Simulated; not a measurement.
# EuN (Amm2, relaxed from a WC start): other levels of theory at one geometry

One table from this session's results is given with a row withheld; the runs are named, their logs left out.

Program: an electronic-structure code. Level of theory: DFT at several levels, plane waves, PAW. These are calculated values, not measurements.

3 further runs of the same task are left out: 3 that didn't finish. Runs told in other sessions of the task aren't counted.

**Starting point**

It takes space group Amm2 (No. 38, orthorhombic). The conventional cell has a = 3.129 Å, b = 3.436 Å, c = 6.013 Å, α = 90.00°, β = 90.00°, γ = 90.00°. Around Eu (site symmetry mm2) lie 6 N at 2.50 to 2.55 Å. Around N (site symmetry mm2) lie 6 Eu at 2.50 to 2.55 Å.

Structure file:

```
Eu N
1.0
     3.43557    0.00000    0.00000
    -1.71778    3.00633    0.00000
     0.00000    0.00000    3.12939
Eu N
1 1
Direct
  0.99536 0.99073 0.00000
  0.67130 0.34261 0.50000
```

This cell comes from an earlier session at PBE+U (U_eff = 6 eV on Eu 4f): 16.161 Å³/atom at 0.09 GPa, on a 10×10×10 mesh, no gap, spin moments in the atoms' spheres Eu 6.09; N -0.28 μB.

Levels to run: PBE+U with U = 7 eV on Eu 4f; PBE+U with U = 5 eV on Eu 4f; PBE+U with U = 2 eV on Eu 4f; PBE+U+SOC with U = 6 eV on Eu 4f, moments along [001]. Hardware: 2 threads of AMD EPYC 9R45 (Zen 5), shared host.

Set-up of the first run:

Input file input.yaml:

```yaml
crystal:
  lattice:
    - [3.4355693563, 0.0, 0.0]
    - [-1.7177846781, 3.0063261621, 0.0]
    - [0.0, 0.0, 3.1293902671]
  atoms:
    - { symbol: Eu, position: [-0.0046372333, -0.0092744665, 0.0], spin: 6.7 }
    - { symbol: "N", position: [0.6713038999, 0.3426077999, 0.5] }
basis:
  ecutwfc: 420
  ecutrho_ratio: 4
kpoints:
  mp_grid: { grid: [10, 10, 10] }
hamiltonian:
  xc: pbe
  hubbard: { sites: [{ species: Eu, l: f, u_eff: 7.0 }] }
scf:
  occupations: { method: gaussian, width: 0.05 }
  lower_state_search: "off"
output:
  forces: true
  stress: true
  eigenvalues: true
  populations: true
  hubbard: { sites: [{ species: Eu, l: f }] }
  dos: { projected: true, de: 0.02 }
magnetization:
  spin_polarized: true
checkpoint:
  read: start.run
  write: ck
  compress: false
  write_wavefunctions: false
  write_every: 100000
```

start.run holds the state of a PBE+U run on this cell.

Command:

```console
$ dft run input.yaml --threads 2 --pin off --max-ram 2662MiB --backend cpu --events-out ev --progress --plain --runs-dir out
```

Among the steps run: PBE+U with U = 7 eV on Eu 4f; PBE+U with U = 5 eV on Eu 4f; PBE+U with U = 2 eV on Eu 4f; Seeding on a coarse mesh: PBE+U+SOC with U = 6 eV on Eu 4f, moments along [001]; PBE+U+SOC with U = 6 eV on Eu 4f, moments along [001].

One of the session's tables, all rows but one given; the rest of the session is left out.

```
                                                level  largest spin moment (μB)
                         PBE+U with U = 6 eV on Eu 4f                      6.09
                         PBE+U with U = 2 eV on Eu 4f                      6.28
                         PBE+U with U = 5 eV on Eu 4f                      6.20
                         PBE+U with U = 7 eV on Eu 4f                      5.98
PBE+U+SOC with U = 6 eV on Eu 4f, moments along [001]                         ?
```

Estimate the missing values for PBE+U+SOC with U = 6 eV on Eu 4f, moments along [001].

**Answer.** largest spin moment (μB): 5.99. In the column «largest spin moment (μB)» it lies between PBE+U with U = 7 eV on Eu 4f (5.98) and PBE+U with U = 6 eV on Eu 4f (6.09).

Runs that start from the base's state can stay on it, so another U may have a lower state that wasn't reached. Total energies of different levels have different zeros and can't be compared.

Caveats from the session: Warnings in the runs' records: filled band counts differ across k points, stress scf threshold loose, stability check not made.

Cost: 6 timed runs behind this (inputs of 2 atoms) took 8.7 to 68 s of wall time each (median 17 s), on 2 threads of AMD EPYC 9R45 (Zen 5). Among them: PBE+U single point (3 runs), 8.7 to 9.5 s each; PBE+U single point with spin-orbit coupling (2 runs), 25 to 68 s each. Each time covers all that its run computed. The machines were shared, so the times are rough. The program was a development build.
